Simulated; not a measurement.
# CoSi (CsCl type): a single-point run

Wanted: a converged single-point run for CoSi (CsCl type), and a check of what comes out. The structure is shown as the input types it.

Program: an electronic-structure code. Level of theory: DFT, r2SCAN, all-electron PAW with datasets made for the crystal, scalar-relativistic. These are calculated values, not measurements.

### 1 The starting structure

It takes space group Pm-3m (No. 221, cubic). Conventional cell: a = 2.085 Å, b = 2.085 Å, c = 2.085 Å, α = 90.00°, β = 90.00°, γ = 90.00°. Around Co (site symmetry m-3m) lie 8 Si at 1.81 Å. Si (site symmetry m-3m) is surrounded by 8 Co at 1.81 Å.

Coordinates:

```cif
data_structure
_symmetry_space_group_name_H-M 'Pm-3m'
_symmetry_Int_Tables_number 221
_cell_length_a 2.0851
_cell_length_b 2.0851
_cell_length_c 2.0851
_cell_angle_alpha 90.000
_cell_angle_beta 90.000
_cell_angle_gamma 90.000
_cell_volume 9.07
loop_
_atom_site_label
_atom_site_type_symbol
_atom_site_symmetry_multiplicity
_atom_site_Wyckoff_symbol
_atom_site_fract_x
_atom_site_fract_y
_atom_site_fract_z
_atom_site_occupancy
Co1 Co 1 a 0.00000 0.00000 0.00000 1
Si1 Si 1 b 0.50000 0.50000 0.50000 1
```

### 2 The calculation

The input, input.yaml:

```yaml
crystal:
  lattice:
    - [2.0851034336, 0.0, 0.0]
    - [0.0, 2.0851034336, 0.0]
    - [0.0, 0.0, 2.0851034336]
  atoms:
    - { symbol: Co, position: [0.0, 0.0, 0.0], spin: 1.7 }
    - { symbol: Si, position: [0.5, 0.5, 0.5] }
magnetization:
  spin_polarized: true
kpoints:
  mp_grid: { grid: [14, 14, 14] }
scf:
  occupations: { method: fermi_dirac, width: 0.05 }
  convergence: { dr2_threshold: 1.0e-14 }
  max_iter: 80
hamiltonian:
  xc: r2scan
  pseudopotentials: { kind: all_electron, datasets: crystal }
output:
  forces: true
  stress: true
  eigenvalues: true
```

Started as:

```bash
$ dft run input.yaml --threads 1 --pin off --max-ram 3072MiB --backend cpu --events-out ev --progress --plain --runs-dir out
```

Output:

```text
hamiltonian.pseudopotentials.datasets: crystal makes datasets for this crystal and solves the spheres of its atoms anew in each pass: cutoff 700.0 eV, the density's 4900.0 eV; for an error of 0.50 meV an atom under PBE, 1.0 meV for the cell; an energy difference from a run of another recipe may be off by several times the error for the cell, under r2SCAN by more, where some 0.1 meV an atom stays at smaller errors; Si in spheres of 0.815 Å, 12 of its electrons in bands; Co in spheres of 0.984 Å, 17 of its electrons in bands
Engine: dft
Pseudopotentials: kind: all_electron
Pseudopotential: Co, paw, valence charge 17, recommended cutoff 700 eV (normal), Koelling and Harmon's equation, gaussian nucleus
Pseudopotential: Si, paw, valence charge 12, recommended cutoff 700 eV (normal), Koelling and Harmon's equation, gaussian nucleus
Functional definition: r2SCAN
  parameter k0 = 0.174
  parameter k1 = 0.065
  parameter a1 = 4.9479
  exchange = r2scan_x(k0 = k0, k1 = k1, a1 = a1)
  correlation = r2scan_c
a search for the magnetic state begins, with frozen cores and fixed partial waves. It gives no result and prints no iterations
the search for the magnetic state of this step took 25 SCF iterations with frozen cores. It stayed in its first state, in which the spheres begin
Crystal: 2 atoms, lattice volume = 9.065 Å³
Basis set: ecut = 700 eV, 389 PW (Γ), exchange–correlation on 72×72×72 points (27 copies of the dense FFT grid, shifted against one another)
Bands: 20, of which v1, the nominal top of the filled ones, is band 15 counted from 1 (14 counted from 0)
Symmetry: 48 space group operations
Space group: Pm-3m (ITA 221), of the structure as read, at distance tolerance 2.1e-5 Å
Magnetic group: BNS 221.92 (UNI 1594), of the structure as read, at distance tolerance 2.1e-5 Å
k-points: 120 of 2744
Non-local potential: Co, projectors of the file, l = 0: 2, l = 1: 2, l = 2: 2
Non-local potential: Si, projectors of the file, l = 0: 2, l = 1: 2
PAW form: soft (Blöchl's): semilocal exchange-correlation on the pseudo side does not see the compensation charge
PAW one-centre angular grid: Co, 590 points (default); XC on its mesh's 1821 points in the sphere
PAW one-centre angular grid: Si, 302 points (default); XC on its mesh's 1827 points in the sphere
Initial density: read from a saved state, or passed on in memory by an earlier SCF of this step, an earlier step, the calling program or the single point that the run made first
Starting moments: Σ|m| = 1.7 μB on 1 of 2 sites; this step starts from the density that it was given
Initial wavefunctions: pseudopotential atomic-orbital guess
Functional: x = r2scan, c = r2scan; τ floored in thin density (d = 2e-4 eV/Å³)
iter 1 solved again at ethr=2.31e-5 eV; its pass at ethr=1.00e-1 eV (dr2=2.51e-1 eV) is discarded
SCF iter   1: F=—  HF=-45798.701322 eV  |F-HF|=—  |Δ(HF+E_count)|=         —  Δρ=1.42e-2 (↑1.42e-2 ↓1.42e-2)  dr2=6.84e-3  dr2_τ=1.67e-3  dr2_m=2.34e-16  M=0.000 μB ∫|m|=0.000 μB  β_m=0.31  ethr=2.31e-5  ⟨swp⟩=3.2  Hψ=38070  notcnv=0
preconditioner: auto → none  [metal: Δε(μ)=0.030 eV  Ē_g=22.546 eV  σ=0.050 eV  W_gap=0.15  n_scr=6 (ndim 8)  ℏωp=44.5 eV  f_vac=0.000  D(μ)=0.74/eV (n_scr^D=6)]
SCF iter   2: F=—  HF=-45798.648369 eV  |F-HF|=—  |Δ(HF+E_count)|=   5.30e-2  Δρ=1.53e-2 (↑1.53e-2 ↓1.53e-2)  dr2=2.81e-2  dr2_τ=2.99e-4  dr2_m=1.17e-16  M=-0.000 μB ∫|m|=0.000 μB  β_m=0.30  ethr=2.31e-5  ⟨swp⟩=3.0  Hψ=12152  notcnv=0  κ⁻¹=1.0e0(r=1)
SCF iter   3: F=—  HF=-45798.627181 eV  |F-HF|=—  |Δ(HF+E_count)|=   2.12e-2  Δρ=4.20e-3 (↑4.20e-3 ↓4.20e-3)  dr2=1.38e-3  dr2_τ=7.46e-4  dr2_m=2.03e-17  M=0.000 μB ∫|m|=0.000 μB  β_m=0.48  ethr=2.31e-5  ⟨swp⟩=3.0  Hψ=13064  notcnv=0  κ⁻¹=1.6e-1(r=2)
SCF iter   4: F=—  HF=-45798.625843 eV  |F-HF|=—  |Δ(HF+E_count)|=   1.34e-3  Δρ=1.49e-3 (↑1.49e-3 ↓1.49e-3)  dr2=2.42e-4  dr2_τ=3.20e-7  dr2_m=1.93e-18  M=0.000 μB ∫|m|=0.000 μB  β_m=0.30  ethr=4.76e-6  ⟨swp⟩=3.0  Hψ=9826  notcnv=0  κ⁻¹=3.4e-3(r=3)
iter 5 solved again at ethr=5.32e-8 eV; its pass at ethr=8.35e-7 eV (dr2=1.54e-5 eV) is discarded
SCF iter   5: F=—  HF=-45798.631327 eV  |F-HF|=—  |Δ(HF+E_count)|=   5.48e-3  Δρ=5.73e-4 (↑5.73e-4 ↓5.73e-4)  dr2=1.51e-5  dr2_τ=3.94e-5  dr2_m=1.98e-19  M=0.000 μB ∫|m|=0.000 μB  β_m=1.20  ethr=5.32e-8  ⟨swp⟩=2.0  Hψ=20872  notcnv=0  defer=2  κ⁻¹=3.4e-3(r=3)
SCF iter   6: F=—  HF=-45798.631321 eV  |F-HF|=—  |Δ(HF+E_count)|=   5.15e-6  Δρ=3.32e-4 (↑3.32e-4 ↓3.32e-4)  dr2=3.33e-6  dr2_τ=3.23e-8  dr2_m=1.65e-20  M=0.000 μB ∫|m|=0.000 μB  β_m=0.39  ethr=5.21e-8  ⟨swp⟩=3.0  Hψ=9628  notcnv=0  κ⁻¹=1.6e-4(r=4)
SCF iter   7: F=—  HF=-45798.631313 eV  |F-HF|=—  |Δ(HF+E_count)|=   7.97e-6  Δρ=1.93e-4 (↑1.93e-4 ↓1.93e-4)  dr2=1.39e-6  dr2_τ=2.88e-9  dr2_m=1.87e-20  M=0.000 μB ∫|m|=0.000 μB  β_m=0.58  ethr=1.15e-8  ⟨swp⟩=2.2  Hψ=8434  notcnv=0  κ⁻¹=1.4e-5(r=5)
SCF iter   8: F=—  HF=-45798.631310 eV  |F-HF|=—  |Δ(HF+E_count)|=   3.72e-6  Δρ=6.97e-5 (↑6.97e-5 ↓6.97e-5)  dr2=1.81e-7  dr2_τ=3.04e-10  dr2_m=7.76e-21  M=0.000 μB ∫|m|=0.000 μB  β_m=0.87  ethr=4.81e-9  ⟨swp⟩=3.0  Hψ=9326  notcnv=0  κ⁻¹=1.4e-6(r=6)
SCF iter   9: F=—  HF=-45798.631308 eV  |F-HF|=—  |Δ(HF+E_count)|=   1.51e-6  Δρ=3.88e-5 (↑3.88e-5 ↓3.88e-5)  dr2=3.45e-8  dr2_τ=2.12e-8  dr2_m=6.31e-22  M=0.000 μB ∫|m|=0.000 μB  β_m=1.20  ethr=6.24e-10  ⟨swp⟩=3.0  Hψ=11616  notcnv=0  κ⁻¹=1.4e-6(r=6)
SCF iter  10: F=—  HF=-45798.631308 eV  |F-HF|=—  |Δ(HF+E_count)|=   1.65e-7  Δρ=2.54e-5 (↑2.54e-5 ↓2.54e-5)  dr2=1.52e-8  dr2_τ=1.51e-11  dr2_m=1.54e-22  M=0.000 μB ∫|m|=0.000 μB  β_m=1.12  ethr=1.19e-10  ⟨swp⟩=2.0  Hψ=8310  notcnv=0  κ⁻¹=4.0e-8(r=7)
SCF iter  11: F=—  HF=-45798.631308 eV  |F-HF|=—  |Δ(HF+E_count)|=   1.22e-7  Δρ=5.92e-6 (↑5.92e-6 ↓5.92e-6)  dr2=8.70e-10  dr2_τ=5.41e-12  dr2_m=6.78e-23  M=0.000 μB ∫|m|=0.000 μB  β_m=1.20  ethr=5.25e-11  ⟨swp⟩=3.0  Hψ=10238  notcnv=0  κ⁻¹=9.2e-9(r=8)
SCF iter  12: F=—  HF=-45798.631308 eV  |F-HF|=—  |Δ(HF+E_count)|=   2.82e-8  Δρ=1.69e-6 (↑1.69e-6 ↓1.69e-6)  dr2=1.24e-10  dr2_τ=1.65e-10  dr2_m=4.97e-22  M=0.000 μB ∫|m|=0.000 μB  β_m=1.20  ethr=3.00e-12  ⟨swp⟩=3.0  Hψ=13481  notcnv=0  κ⁻¹=9.2e-9(r=8)
SCF iter  13: F=—  HF=-45798.631308 eV  |F-HF|=—  |Δ(HF+E_count)|=  8.08e-10  Δρ=9.02e-7 (↑9.02e-7 ↓9.02e-7)  dr2=5.94e-11  dr2_τ=1.34e-13  dr2_m=3.29e-22  M=0.000 μB ∫|m|=0.000 μB  β_m=1.20  ethr=1.00e-12  ⟨swp⟩=2.0  Hψ=8312  notcnv=0  κ⁻¹=1.6e-10(r=8)
SCF iter  14: F=—  HF=-45798.631308 eV  |F-HF|=—  |Δ(HF+E_count)|=  1.53e-10  Δρ=1.40e-7 (↑1.40e-7 ↓1.40e-7)  dr2=1.18e-12  dr2_τ=7.29e-13  dr2_m=2.65e-21  M=0.000 μB ∫|m|=0.000 μB  β_m=0.67  ethr=1.01e-12 (applied; sched 1.00e-12)  ⟨swp⟩=2.0  Hψ=10942  notcnv=0  κ⁻¹=1.6e-10(r=8)
SCF iter  15: F=—  HF=-45798.631308 eV  |F-HF|=—  |Δ(HF+E_count)|=  1.46e-11  Δρ=6.80e-8 (↑6.80e-8 ↓6.80e-8)  dr2=4.47e-13  dr2_τ=5.51e-15  dr2_m=5.38e-22  M=0.000 μB ∫|m|=0.000 μB  β_m=1.06  ethr=1.00e-12  ⟨swp⟩=2.0  Hψ=8312  notcnv=0  κ⁻¹=1.8e-11(r=8)
SCF iter  16: F=—  HF=-45798.631308 eV  |F-HF|=—  |Δ(HF+E_count)|=  7.28e-12  Δρ=2.98e-8 (↑2.98e-8 ↓2.98e-8)  dr2=9.24e-14  dr2_τ=4.21e-15  dr2_m=1.85e-23  M=0.000 μB ∫|m|=0.000 μB  β_m=1.20  ethr=1.00e-12  ⟨swp⟩=2.0  Hψ=8310  notcnv=0  κ⁻¹=6.4e-10(r=8)
SCF iter  17: F=—  HF=-45798.631308 eV  |F-HF|=—  |Δ(HF+E_count)|=    0.00e0  Δρ=3.80e-9 (↑3.80e-9 ↓3.80e-9)  dr2=8.23e-16  dr2_τ=2.86e-16  dr2_m=1.77e-23  M=0.000 μB ∫|m|=0.000 μB  β_m=0.67  ethr=1.00e-12  ⟨swp⟩=2.0  Hψ=8312  notcnv=0  κ⁻¹=1.6e-10(r=8)
SCF iter  18: F=-45798.631308 eV  HF=-45798.631308 eV  |F-HF|=0.00e0  |Δ(HF+E_count)|=  5.09e-11  Δρ=3.37e-9 (↑3.37e-9 ↓3.37e-9)  dr2=4.24e-16  dr2_τ=1.58e-17  dr2_m=3.28e-23  M=0.000 μB ∫|m|=0.000 μB  ethr=1.00e-12  ⟨swp⟩=2.0  Hψ=8310  notcnv=0
WARN: the starting moments were not kept: the SCF closed with an absolute magnetisation of 4.1e-12 μB, where they sum to 1.7 μB in size (1 site). That is at most 0.1 of that sum. Measured as dr2_m measures the in/out step, that magnetisation stands 3.1e-23 eV from none, at or under the dr2_threshold of 1.0e-14 eV: it is no larger than a step whose dr2_m would equal this threshold. The system may hold no moment; this SCF shows only that its start led to no more than that. This SCF took its magnetisation from a saved state (the deck's checkpoint.read, a session's seed or a resume), or from the single point or search that the run made first, and not from the starting moments. Where the run's atoms have moved since that state, how it is taken is a key of its own (checkpoint.density_extrapolation: follow_atoms, where typed, takes the whole of its magnetisation to them with its atoms, but for some exceptions; the density_extrapolation keyword of a session's seed is the same key). To be rid of a resumed run's state, run its deck in a fresh run directory. To be rid of the state of a single point that the run made first, give starting moments in the input or, where a deck that gives them still makes one, type scf.lower_state_search: off. To try another start, run it without that state. A second SCF, from the converged charge density, with the starting moments and any scf.initial_density.shell_occupations laid on it anew, would have followed, and was not run: the deck does not ask for one (magnetization.retry_lost_moments is false, the default). To let it run, set magnetization.retry_lost_moments: true and run the deck again, where that key's refused combinations let it; where memory then withholds it, that run's warning says so.
SCF 1 converged in 18 iterations: F = -45798.631309 eV  dr2 = 4.24e-16
  Residual-converged pass: ⟨swp⟩=1.1  Hψ=4820  notcnv=0  max |occ|·‖R‖ = 9.4e-9 eV (tolerance 1.0e-8 eV)  dr2=4.24e-16  dr2_τ=1.56e-17  dr2_m=3.20e-23  dr2_onsite=2.15e-15  max |Δocc| = 7.8e-10
this state was not tested for a lower state beside it, because the mixer in use, unlike msr1, does not test its closes by its own steps (another_mixer; see scf.mixing.algorithm and scf.lower_state_search)
SCF converged after 18 iterations
Magnetization: 0.0000 μB (14.5000 up, 14.5000 down)
Absolute magnetization: 0.0000 μB (∫|ρ↑−ρ↓|)
Spin contamination: 0.0537 ħ² per cell (⟨S²⟩ above its minimum at these occupations)
Per-site moments (μB) at R_I (Å): [(3.2623118529011416e-12, 0.7448729239940008), (6.031019560969278e-14, 0.7448729239940008)]
Free energy (F): -45798.631309 eV
Harris-Foulkes:  -45798.631309 eV  (|F-HF|=0.00e0)
Internal energy: -45798.625312 eV  (E = F + TS)
E sigma→0 (E₀):  -45798.628310 eV
Entropy (-TS):   -0.005997 eV (-2.998 meV/atom)
Past the cutoff: the bands carry plane waves up to 2.50 times it, of which those up to 1.5 times it add -0.001391 eV an atom, each by itself; the spheres take 0.000897 eV an atom off the energy for waves past 2.50 times it
Past the cutoffs: a stress includes 0.0124 GPa for waves and charges beyond them, in addition to the slope of what the spheres take
In the spheres:  the bands' charges fall short by 2.5e-7 e at most (sound up to 1e-3)
Fermi energy:    47.473698 eV
--- Per-component energies (eV) ---
  The terms above E_closure are by the made datasets' own strengths, without shells solved beside the bands.
--- Forces (eV/Å), atoms counted from 1 ---
  atom   1  Co    -0.00000000    -0.00000000     0.00000000
  atom   2  Si     0.00000000     0.00000000    -0.00000000
  max |Σ_I F_I| component: 9.20e-30 eV/Å
--- Stress (GPa, compression-positive) ---
     1233.422069      -0.000000       0.000000
       -0.000000    1233.422069       0.000000
        0.000000       0.000000    1233.422069
  P = ⅓ Tr σ = 1233.4221 GPa (12334.221 kbar)
--- Band table (eV; the first three rows and the last of 240) ---
  k-point 0 ↑: bands = ["-93.1436", "-55.4804", "-47.1651", "-47.1651", "-47.1651", "-17.0061", "-17.0061", "-17.0061", "22.9465", "33.4490", "33.4490", "42.4583", "42.4583", "42.4583", "55.1887", "55.1887", "55.1887", "57.7623"]
  k-point 1 ↑: bands = ["-93.1422", "-55.4736", "-47.1689", "-47.1641", "-47.1641", "-17.0790", "-17.0012", "-17.0012", "23.1557", "33.5311", "33.5555", "42.2287", "42.2287", "42.4880", "53.7040", "55.4901", "55.4901", "57.3943"]
  k-point 2 ↑: bands = ["-93.1383", "-55.4549", "-47.1791", "-47.1613", "-47.1613", "-17.2813", "-16.9875", "-16.9875", "23.7648", "33.7287", "33.8655", "41.6314", "41.6314", "42.5716", "51.5707", "56.2996", "56.2996", "56.3756"]
  k-point 119 ↓: bands = ["-93.0654", "-54.8929", "-47.2855", "-47.2855", "-47.2855", "-17.9990", "-17.9990", "-17.9990", "31.5635", "31.5635", "31.5635", "45.4425", "45.4425", "47.9122", "47.9122", "47.9122", "54.6444", "56.8862"]
```

It took 1.8 min on 1 thread of Arm Neoverse V1, shared host; peak memory 1.1 GiB.

### 3 A second look at the input

The program finished normally, with warnings (crystal datasets made, seeded moment not kept, stability check not made). It gives a pressure of 1233 GPa, which is large; a structure far from rest gives such values too, whatever the setting.

In the input, scf.convergence.dr2_threshold is 1.0e-14. What could go wrong: threshold needlessly tight. Once met, so tight a threshold does no harm; it costs cycles.

The test: delete scf.convergence.dr2_threshold (the default then holds).

### 4 A check with that setting changed

Other changes include scf.max_iter.

input.yaml, as its differences from that of step 2:

```diff
@@ -14,4 +14,2 @@
   occupations: { method: fermi_dirac, width: 0.05 }
-  convergence: { dr2_threshold: 1.0e-14 }
-  max_iter: 80
 hamiltonian:
```

Started as:

```bash
$ dft run input.yaml --threads 1 --pin off --max-ram 3072MiB --backend cpu --events-out ev --progress --plain --runs-dir out
```

The main lines of its log:

```text
[...]
Basis set: ecut = 700 eV, 389 PW (Γ), exchange–correlation on 72×72×72 points (27 copies of the dense FFT grid, shifted against one another)
[...]
Magnetic group: BNS 221.92 (UNI 1594), of the structure as read, at distance tolerance 2.1e-5 Å
k-points: 120 of 2744
[...]
SCF iter   1: F=—  HF=-45798.701322 eV  |F-HF|=—  |Δ(HF+E_count)|=         —  Δρ=1.42e-2 (↑1.42e-2 ↓1.42e-2)  dr2=6.84e-3  dr2_τ=1.67e-3  dr2_m=5.57e-12  M=-0.000 μB ∫|m|=0.000 μB  β_m=0.84  ethr=2.31e-5  ⟨swp⟩=3.2  Hψ=38070  notcnv=0
preconditioner: auto → none  [metal: Δε(μ)=0.030 eV  Ē_g=22.546 eV  σ=0.050 eV  W_gap=0.15  n_scr=6 (ndim 8)  ℏωp=44.5 eV  f_vac=0.000  D(μ)=0.74/eV (n_scr^D=6)]
SCF iter   2: F=—  HF=-45798.648369 eV  |F-HF|=—  |Δ(HF+E_count)|=   5.30e-2  Δρ=1.53e-2 (↑1.53e-2 ↓1.53e-2)  dr2=2.81e-2  dr2_τ=2.99e-4  dr2_m=1.30e-13  M=-0.000 μB ∫|m|=0.000 μB  β_m=0.95  ethr=2.31e-5  ⟨swp⟩=3.0  Hψ=12152  notcnv=0  κ⁻¹=1.0e0(r=1)
[...]
SCF iter   9: F=—  HF=-45798.631309 eV  |F-HF|=—  |Δ(HF+E_count)|=   3.28e-7  Δρ=3.07e-5 (↑3.07e-5 ↓3.07e-5)  dr2=2.51e-8  dr2_τ=4.63e-11  dr2_m=1.97e-14  M=-0.000 μB ∫|m|=0.000 μB  β_m=1.20  ethr=6.24e-10  ⟨swp⟩=3.0  Hψ=9598  notcnv=0  κ⁻¹=4.3e-8(r=7)
SCF iter  10: F=-45798.631311 eV  HF=-45798.631311 eV  |F-HF|=5.24e-8  |Δ(HF+E_count)|=   1.47e-6  Δρ=1.30e-5 (↑1.30e-5 ↓1.30e-5)  dr2=3.22e-9  dr2_τ=2.26e-8  dr2_m=8.64e-15  M=-0.000 μB ∫|m|=0.000 μB  ethr=8.64e-11  ⟨swp⟩=3.0  Hψ=10812  notcnv=0
[...]
SCF converged after 10 iterations
Magnetization: -0.0000 μB (14.5000 up, 14.5000 down)
[...]
Free energy (F): -45798.631312 eV
[...]
E sigma→0 (E₀):  -45798.628313 eV
[...]
Fermi energy:    47.473667 eV
[...]
  P = ⅓ Tr σ = 1233.4223 GPa (12334.223 kbar)
[...]
```

It took 79 s on 1 thread of Arm Neoverse V1, shared host; peak memory 1.1 GiB.

| run | ending | energy change | pressure (GPa) | gap (eV) | force (eV/Å) | cycles | time |
| --- | --- | --- | --- | --- | --- | --- | --- |
| first try | converged | 0.0 meV/atom | 1233.4 | 0.00 | 0.00 | 18 | 1.8 min |
| second try | converged | 0 | 1233.4 | 0.00 | 0.00 | 10 | 79 s |

### 5 Outcome

| quantity | value |
| --- | --- |
| first try | converged, 18 SCF cycles |
| setting under test | dr2_threshold 1.0e-14 |
| second try | converged, 10 SCF cycles |
| total energy | -45798.6313 eV |
| pressure | 1233.42 GPa |
| gap on the mesh | none (metal on this mesh) |
| largest force | 0.000 eV/Å |

What this shows: Both runs end at the same energy: the doubtful setting did not spoil the result here, but it cost 18 cycles against 10. The structure is not at rest: the sound run finds 1233 GPa, so these are no properties of the relaxed crystal. 
